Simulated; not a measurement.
Theory: DFT PBE, scalar-relativistic, plane waves, PAW. Cutoff 420 eV, Γ-centred meshes of about 0.25 Å⁻¹ or finer for metals and 0.3 Å⁻¹ for insulators (2π included), Gaussian smearing. No spin polarisation.

These are static total energies at zero pressure.

Two relaxed structures of BeTe4:

A.

```yaml
crystal:
  lattice:
    - [2.79661, -1.91795, 0.00000]
    - [2.79661, 1.91795, 0.00000]
    - [-1.80579, 0.00000, 13.13905]
  atoms:
    - { symbol: Be, position: [0.00000, 0.00000, 0.00000] }
    - { symbol: Te, position: [0.29952, 0.29952, 0.87458] }
    - { symbol: Te, position: [0.04636, 0.04636, 0.60503] }
    - { symbol: Te, position: [0.95364, 0.95364, 0.39498] }
    - { symbol: Te, position: [0.70048, 0.70048, 0.12542] }
```

B.

```yaml
crystal:
  lattice:
    - [3.52091, 2.03280, 4.95264]
    - [-3.52091, 2.03280, 4.95264]
    - [0.00000, -4.06560, 4.95264]
  atoms:
    - { symbol: Be, position: [0.10902, 0.10902, 0.10902] }
    - { symbol: Te, position: [0.74249, 0.39606, 0.11204] }
    - { symbol: Te, position: [0.11204, 0.74249, 0.39606] }
    - { symbol: Te, position: [0.39606, 0.11204, 0.74249] }
    - { symbol: Te, position: [0.83191, 0.83191, 0.83191] }
```

Question: Which form is favoured at zero pressure, and by what margin per atom?

Answer: B is lower, by 12 meV/atom. A has space group C2/m (No. 12), 28.2 Å³/atom and no gap on its mesh; B has space group R3 (No. 146), 42.5 Å³/atom and a gap of 0.58 eV. Counting Te atoms around Be (those within 1.25 times the shortest such distance or 1.15 times the sum of covalent radii), A has Be 6 and B has Be 3. A holds Te–Te pairs (shortest 2.76 Å); B holds Te–Te units of three or more atoms (shortest 2.80 Å). Even the lower one lies +0.12 eV/atom against the reference forms of the elements (uncorrected), so neither is stable at this level. Both come from trial cells of a structure search, whose lowest cell (R3m, 30.6 Å³/atom) lies 133 meV/atom below the lower of the two.

For metals, differences of a few meV/atom aren't resolved. Weakly bound directions are ill-defined at this level, which has no dispersion term (C2/m, R3), and this can change margins and order among such cells. These runs have no spin–orbit coupling, which can matter for Te. Kohn–Sham gaps at this level usually fall short of measured ones. The missing spin–orbit coupling can work the other way here. Cells relaxed within their symmetry can be saddle points. Some structure types and database cells were kept out of the candidates from the start, so a known form may be missing.

Timing: 3 of the runs behind this (PBE cell relaxation; inputs of 5 atoms) took 63 s to 25 min of wall time each, on one thread of Intel Xeon at 2.7 GHz. Launch command: `dft run input.yaml --threads 1 --pin off --max-ram 2560MiB --backend cpu --events-out ev --progress --plain --runs-dir out`. The hosts were shared with other jobs. The program was a development build.
